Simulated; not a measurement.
This is a single-point calculation with the program on tetradymite Bi₂Se₂Te; the level of theory is PBE0. Cell and atoms come from a relaxation with r2SCAN+rVV10.

Input file:
```yaml
crystal:
  lattice:
    - [2.1169773038, 1.2222374162, 9.9305034645]
    - [-2.1169773038, 1.2222374162, 9.9305034645]
    - [0.0, -2.4444748325, 9.9305034645]
  atoms:
    - { symbol: Bi, position: [0.4044051029, 0.4044051029, 0.4044051029] }
    - { symbol: Bi, position: [0.5955948971, 0.5955948971, 0.5955948971] }
    - { symbol: Se, position: [0.2117212253, 0.2117212253, 0.2117212253] }
    - { symbol: Se, position: [0.7882787747, 0.7882787747, 0.7882787747] }
    - { symbol: Te, position: [0.0, 0.0, 0.0] }
kpoints:
  mp_grid: { grid: [4, 4, 4] }
  band_path:
    path:
      - [0.0, 0.0, 0.0]
      - [0.5, 0.5, 0.5]
      - [0.823234357, 0.176765643, 0.5]
      - [0.5, -0.176765643, 0.176765643]
      - [0.5, 0.0, 0.0]
      - [0.3383828215, -0.3383828215, 0.0]
      - [0.6616171785, 0.0, 0.3383828215]
      - [0.5, 0.0, 0.5]
    npoints: 1
hamiltonian:
  xc: pbe0
scf:
  occupations: { method: fixed }
  n_extra_bands: 5
output:
  forces: true
  stress: true
  eigenvalues: true
  write_density: true
  write_potential: true
  elf: true
  volumetric_format: npy
```

Command: `dft run input.yaml --threads 4 --pin off --max-ram 7372MiB --backend cpu --events-out ev --progress --plain --runs-dir out`. Wall time 4.8 min on 4 threads of Arm Neoverse N1, with other jobs on the host; peak host memory 3.4 GiB.

Problem. What does the program print?

Solution. Main lines of the log:
```
Functional definition: PBE0
Crystal: 5 atoms, lattice volume = 154.168 Å³
Basis set: ecut = 420 eV, 3009 PW (Γ), FFT grids on a1−a2, a2, −a2+a3
Bands: 44, of which v1, the nominal top of the filled ones, is band 39 counted from 1 (38 counted from 0)
Symmetry: 12 space group operations
Space group: R-3m (ITA 166)
k-points: 13 of 64
[warm-up without exact exchange]
SCF 1 stopped early in 6 iterations: F = -42712.735227 eV  dr2 = 1.54e-6
[exact exchange on]
SCF 2 stopped early in 10 iterations: F = -42720.216390 eV  dr2 = 1.04e-6
hybrid outer 1: dexx = +3.186e-2 eV, tail = 1.91e-4 eV
SCF 3 converged in 6 iterations: F = -42720.216311 eV  dr2 = 6.01e-10
hybrid outer 2: dexx = +2.280e-6 eV, tail = 7.58e-8 eV, Δε = 2.65e-3 eV, ΔF = 1.01e-2 eV/Å
SCF 4 converged in 2 iterations: F = -42720.216311 eV  dr2 = 3.29e-10
hybrid outer 3: dexx = +1.370e-9 eV, tail = 7.46e-10 eV, Δε = 6.75e-5 eV, ΔF = 2.34e-4 eV/Å
NSCF: frozen V_eff on 8 k-points
hybrid SCF converged: 3 outer / 18 inner (+6 warm-up)
Free energy (F): -42720.216311 eV
Fermi energy:    7.977691 eV
--- Per-component energies (eV) ---
  E_band       = -1462.141513
  E_kinetic    = 1013.843667
  E_local      = -9322.823684
  E_nonlocal   = -375.709250
  E_hartree    = 4271.373177
  E_xc         = -489.631289
  E_vxc        = -454.574925
  E_exx        = -283.245497
  E_paw        = -29679.920815
  E_vpaw       = -299.130115
  E_ewald      = -7852.119259
  E_core_change = -1.981169
--- Forces (eV/Å), atoms counted from 1 ---
  atom   1  Bi      0.00000      0.00000      0.03007
  atom   2  Bi      0.00000      0.00000    -0.03007
  atom   3  Se      0.00000      0.00000      0.21421
  atom   4  Se      0.00000      0.00000    -0.21421
  atom   5  Te      0.00000      0.00000      0.00000
--- Stress (GPa, compression-positive) ---
       -0.082990       0.000000       0.000000
        0.000000      -0.082990       0.000000
        0.000000       0.000000       0.039242
  P = ⅓ Tr σ = -0.0422 GPa (-0.422 kbar)
--- Band table (eV; the first three rows and the last of 13) ---
  k-point 0: bands = […, 5.8771, 6.0249, 6.0249, 7.3440, 7.3440, 7.9777, 9.7446, 10.4184, 10.4184, 11.5043, …]
  k-point 1: bands = […, 4.9837, 5.3879, 6.2441, 6.9576, 7.1372, 7.5668, 10.4097, 10.8603, 11.2226, 12.1963, …]
  k-point 2: bands = […, 4.5492, 4.6505, 4.9328, 5.8769, 7.0284, 7.4936, 9.9988, 11.0268, 12.1825, 12.3761, …]
  k-point 12: bands = […, 6.0990, 6.0990, 6.4876, 7.2702, 7.2702, 7.7787, 9.8951, 10.7140, 10.7140, 11.3891, …]
```
Only the leading digits can be foreseen; the rest is this run's record.

The rows of the band table are 0: (0, 0, 0) = Γ, 1: (0, 0, 1/4), 2: (0, 0, -1/2) = L, 12: (-1/2, -1/2, -1/2) = T.

Levels at the listed points, from bands.tsv (eV from the Fermi energy, bands near the gap, counted from 0):
```tsv
# k_distance	band_34	band_35	band_36	band_37	band_38	band_39	band_40	band_41	band_42
# fermi_ev = 7.977691
# [0, 0, 0] at k_distance = 0.000000
# [0.5, 0.5, 0.5] at k_distance = 0.316358
# [0.823234357, 0.176765643, 0.5] at k_distance = 1.275717
# [0.5, -0.176765643, 0.176765643] at k_distance = 1.492918
# [0.5, 0, 0] at k_distance = 2.017558
# [0.3383828215, -0.3383828215, 0] at k_distance = 2.530835
# [0.6616171785, 0, 0.3383828215] at k_distance = 2.743332
# [0.5, 0, 0.5] at k_distance = 3.223011
# levels_relative_to = fermi_ev
0.000	-1.953	-1.953	-0.634	-0.634	0.000	1.767	2.441	2.441	3.527
0.316	-1.879	-1.490	-0.707	-0.707	-0.199	1.917	2.736	2.736	3.411
1.276	-3.532	-2.899	-1.741	-0.964	-0.628	2.945	3.276	3.937	5.383
1.493	-3.532	-2.899	-1.741	-0.964	-0.628	2.945	3.276	3.937	5.383
2.018	-3.327	-3.045	-2.101	-0.949	-0.484	2.021	3.049	4.205	4.398
2.531	-3.231	-3.186	-1.642	-1.112	-0.611	2.920	3.566	3.731	5.613
2.743	-3.231	-3.186	-1.642	-1.112	-0.611	2.920	3.566	3.731	5.613
3.223	-2.905	-1.863	-1.737	-1.261	-1.031	2.534	2.925	3.671	4.413
```
In order the rows are Γ, T, H₂, H₀, L, S₀, S₂, F.

Planar averages along the third cell vector, from rho_z.tsv and v_z.tsv (valence density with its augmentation; electrostatic potential energy of an electron, of which only differences have a meaning):

| z (Å) | ρ (e/Å³) | v_es (eV) |
| --- | --- | --- |
| 0.00 | 0.491 | 9.28 |
| 0.34 | 0.481 | 9.17 |
| 1.02 | 0.454 | 8.33 |
| 1.36 | 0.490 | 7.77 |
| 1.70 | 0.564 | 7.23 |
| 2.05 | 0.630 | 6.69 |
| 2.73 | 0.578 | 5.56 |
| 3.07 | 0.506 | 4.92 |
| 3.41 | 0.460 | 4.27 |
| 3.75 | 0.446 | 3.68 |
| 4.43 | 0.467 | 2.84 |
| 4.77 | 0.479 | 2.63 |
| 5.11 | 0.484 | 2.56 |
| 5.45 | 0.479 | 2.63 |
| 6.14 | 0.452 | 3.19 |
| 6.48 | 0.446 | 3.68 |
| 6.82 | 0.460 | 4.27 |
| 7.16 | 0.506 | 4.92 |
| 7.84 | 0.635 | 6.14 |
| 8.18 | 0.630 | 6.69 |
| 8.52 | 0.564 | 7.23 |
| 8.86 | 0.490 | 7.77 |
| 9.55 | 0.459 | 8.84 |
| 9.89 | 0.481 | 9.17 |

The PBE0 gap is direct at Γ: 1.77 eV. Edges are sought over the mesh and the listed points. The mean stress, 0.0 GPa, is small, and the program warns that its thresholds are loose for a hybrid's stress. The largest force is 0.21 eV/Å.

Values at 0 K without nuclear motion; spin polarisation is off, and the phase may be a hypothetical one.

Spin-orbit coupling is left out; in compounds of Pb, Bi, Tl or Hg it can lower a gap by up to about 1 eV, split its edges or invert the bands.
